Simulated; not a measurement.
Computed with an electronic-structure code, DFT PBE, scalar-relativistic, plane waves, PAW. Settings: cutoff 420 eV, Γ-centred meshes spaced at most about 0.3 Å⁻¹, and about 0.25 Å⁻¹ or finer for metals (2π included), Gaussian smearing. No spin polarisation.

Temperature and zero-point effects are left out.

Two relaxed structures of LiY3:

A.

Space group Fm-3m (No. 225). a = 7.800 Å, b = 7.800 Å, c = 7.800 Å, α = 90.00°, β = 90.00°, γ = 90.00°
```tsv
atom	site	symmetry	x	y	z
Li	4a	m-3m	0.0000	0.0000	0.0000
Y	8c	-43m	0.2500	0.7500	0.7500
Y	4b	m-3m	0.5000	0.0000	0.0000
```

B.

Space group I4/mmm (No. 139). a = 4.748 Å, b = 4.748 Å, c = 10.579 Å, α = 90.00°, β = 90.00°, γ = 90.00°
| atom | site | symmetry | x | y | z |
| --- | --- | --- | --- | --- | --- |
| Li | 2a | 4/mmm | 0.0000 | 0.0000 | 0.0000 |
| Y | 4d | -4m2 | 0.0000 | 0.5000 | 0.2500 |
| Y | 2b | 4/mmm | 0.5000 | 0.5000 | 0.0000 |

Question: Which form is favoured at zero pressure, and by what margin per atom?

Answer: They are level within the accuracy (5 meV/atom apart, with A the lower in these runs). A has the BiF3 (D0_3) type, space group Fm-3m (No. 225), 29.7 Å³/atom and no gap on its mesh; B has the TiAl3 (D0_22) type, space group I4/mmm (No. 139), 29.8 Å³/atom and no gap. Counting all near atoms (those within 1.25 times the shortest distance at each site; a plus sign parts nearer from farther groups), A has Li 8+6, Y 8+6 and B has Li 12, Y 12. Even the lower one lies +0.19 eV/atom against the reference forms of the elements (uncorrected), so neither is stable at this level. In A, Li is surrounded by 8 Y at 3.38 Å and 6 Y at 3.90 Å; Y on a site of symmetry -43m has 4 Li at 3.38 Å, 4 Y at 3.38 Å and 6 Y at 3.90 Å; Y on a site of symmetry m-3m is surrounded by 8 Y at 3.38 Å and 6 Li at 3.90 Å. In B, around Li lie 12 Y at 3.36–3.55 Å; around Y on a site of symmetry -4m2 lie 8 Y at 3.36–3.55 Å and 4 Li at 3.55 Å; around Y on a site of symmetry 4/mmm lie 4 Li at 3.36 Å and 8 Y at 3.55 Å. Origin: A and B, each reached from a Materials Project cell. The lowest form computed isn't among them: it has Li and Y ordered on fcc sites, space group P4/mmm (No. 123), 29.1 Å³/atom and lies 130 meV/atom below the best shown.

The k mesh leaves some 4 meV/atom of noise in the energy of each metallic cell. Some candidate types were left out of the draw beforehand, so a known form may be missing.
